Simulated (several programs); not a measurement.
## Many methods on one cell: B2SbP (ordering on zincblende)

An ordered 4-atom cell of B2SbP on the zincblende lattice (R3m), relaxed with r2SCAN in the unnamed code, was computed with several methods. Space group R3m (No. 160), trigonal; a = 3.468 Å, c = 17.061 Å in the conventional setting, 14.81 Å³ an atom. P is surrounded by 4 B at 1.93–2.09 Å; Sb is surrounded by 4 B at 2.18–2.29 Å; B is surrounded by 3 P at 2.09 Å and 1 Sb at 2.29 Å; B is surrounded by 1 P at 1.93 Å and 3 Sb at 2.18 Å. Spin-unpolarised throughout. Whether this structure exists isn't addressed.

```yaml
crystal:
  lattice:
    - [1.73407, 1.00117, 5.68706]
    - [-1.73407, 1.00117, 5.68706]
    - [0.00000, -2.00233, 5.68706]
  atoms:
    - { symbol: P, position: [0.00222, 0.00222, 0.00222] }
    - { symbol: Sb, position: [0.49912, 0.49912, 0.49912] }
    - { symbol: B, position: [0.63317, 0.63317, 0.63317] }
    - { symbol: B, position: [0.11550, 0.11550, 0.11550] }
```

Gaps and times are for a single point on this cell; volume and bulk modulus come from each method's own relaxation or energy curve at fixed shape, which is too stiff where a cell has free coordinates or axes. Times are rough, from shared hosts (AMD EPYC 9R45 96-Core Processor; Arm Neoverse V1). Each method has its own mesh and cell size. A double dagger marks a value from a curve with shape and coordinates held. PM6 (MOPAC), PM7 (MOPAC), GFN1-xTB (tblite), GFN2-xTB (tblite) treat a cluster of cells at its zone centre, which samples few k points: where these miss a band edge, the gap comes out too large for that reason alone. Gaps from k meshes are read at a limited set of points (mesh, symmetry points, PBE's band edges), so each method's own least gap may be somewhat smaller. xTB and the PM methods were fitted mostly to molecules, and can miss a solid's gap by electronvolts. Minimal bases can be far off for gaps. Times of the plane-wave ladder aren't listed, since it ran on unlike processors and cards. GLLB-SC's gap includes the derivative discontinuity. G0W0 is at finite bands, cutoff and mesh. d marks a direct gap, i an indirect one (no mark: not told apart), a dash a value that wasn't computed or didn't pass its checks.

| method | kind | gap (eV) | own volume (Å³/atom) | bulk modulus (GPa) | atoms computed | processor time |
| --- | --- | --- | --- | --- | --- | --- |
| light PBE (260 eV and a coarse mesh) | light plane-wave | 0.40 i | – | – | 4 | 0.6 s |
| PBE | semilocal | 0.42 i | 14.96 | 123‡ | 4 | – |
| r2SCAN | semilocal | 0.52 i | 14.81 | 130‡ | 4 | – |
| GFN1-xTB (tblite) | tight binding | 0.46 | 14.39‡ | 136‡ | cluster | – |
| PBE/single zeta (GPAW) | small basis | 1.50 i | – | – | 4 | – |
| PM6 (MOPAC) | semi-empirical | 6.15 | – | – | cluster | – |
| PM7 (MOPAC) | semi-empirical | 6.88 | – | – | cluster | – |
| PBE/SZV (CP2K) | small basis | 2.26 i | 15.76‡ | 122‡ | 4 | – |
| GFN2-xTB (tblite) | tight binding | 1.49 | 14.76‡ | 125‡ | cluster | – |
| GLLB-SC (GPAW) | model potential | 0.67 | – | – | 4 | – |
| PBE/DZVP (CP2K) | small basis | 0.44 i | 15.10‡ | 122‡ | 4 | – |
| PBE+SOC | semilocal | 0.34 i | – | – | 4 | – |
| G0W0@r2SCAN (140 eV screening cutoff) | many-body | 0.94 | – | – | 4 | – |
| HSE06 | hybrid | 0.96 i | – | – | 4 | – |
| PBE0 | hybrid | 1.63 i | – | – | 4 | – |
| G0W0@HSE06 (140 eV screening cutoff) | many-body | 1.05 | – | – | 4 | – |
| G0W0@PBE (210 eV screening cutoff) | many-body | 0.91 | – | – | 4 | – |

Against HSE06 (0.96 eV) and with closed or daggered gaps left aside, the nearest gap at the points sampled is that of G0W0@r2SCAN (140 eV screening cutoff) (-0.02 eV) and the farthest that of PM7 (MOPAC) (+5.92 eV). HSE06 is only a yardstick of convenience, and nearness to it can be luck.

Volumes against r2SCAN's: PBE +1.0 %.

Only the rows marked +SOC include spin-orbit coupling.
